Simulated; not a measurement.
Level of theory: DFT PBE, scalar-relativistic, plane waves, PAW. Settings: cutoff 420 eV, Γ-centred meshes spaced at most about 0.3 Å⁻¹, and about 0.25 Å⁻¹ or finer for metals (2π included), Gaussian smearing. Spin is collinear.

Temperature and zero-point effects are left out.

Question: Which of these relaxed structures of Y2CrAs4 is the lowest in energy?
A. (parallel moments up to 2.5 μB) Space group Cmmm (No. 65), orthorhombic, a = 7.924 Å, b = 11.320 Å, c = 4.189 Å. Y has 6 As at 2.88–2.91 Å; Cr is surrounded by 4 As at 2.48 Å and 2 As at 2.74 Å; around As on a site of symmetry 2mm lie 2 Cr at 2.48 Å, 1 As at 2.64 Å and 2 Y at 2.91 Å; As on a site of symmetry m2m is surrounded by 1 Cr at 2.74 Å and 4 Y at 2.88 Å.
B. (parallel moments up to 3.1 μB) Space group P4/mmm (No. 123), tetragonal, a = 5.225 Å, c = 5.818 Å. Y on its first site is surrounded by 8 As at 2.91 Å and 4 Cr at 3.69 Å; Y on its second site is surrounded by 2 Cr at 2.91 Å and 8 As at 3.08 Å; Cr has 2 Y at 2.91 Å, 8 As at 2.91 Å and 4 Y at 3.69 Å; As is surrounded by 1 As at 2.57 Å, 2 Cr at 2.91 Å, 4 Y at 2.91–3.08 Å and 1 As at 3.25 Å.
C. (parallel moments up to 2.7 μB) Space group P4/mmm (No. 123), tetragonal, a = 6.313 Å, c = 4.017 Å. Y has 8 As at 3.01 Å; Cr is surrounded by 4 As at 2.44 Å; around As lie 1 Cr at 2.44 Å, 2 As at 2.86 Å and 4 Y at 3.01 Å.

Answer: A. The next of these, C, lies 58 meV/atom higher. Counting As atoms around Cr and Y (those within 1.25 times the shortest such distance or 1.15 times the sum of covalent radii; a plus sign parts nearer from farther groups): A has Y 6, Cr 4+2; C has Y 8, Cr 4; B has Y 8, Cr 8. B holds As–As pairs (shortest 2.57 Å) (bonds between like non-metal atoms; other contacts aren't counted). All come from invented guesses.

Another magnetic order may lie lower. Cells relaxed within their symmetry can be saddle points. Some structure types and database cells were kept out of the candidates from the start, so a known form may be missing.
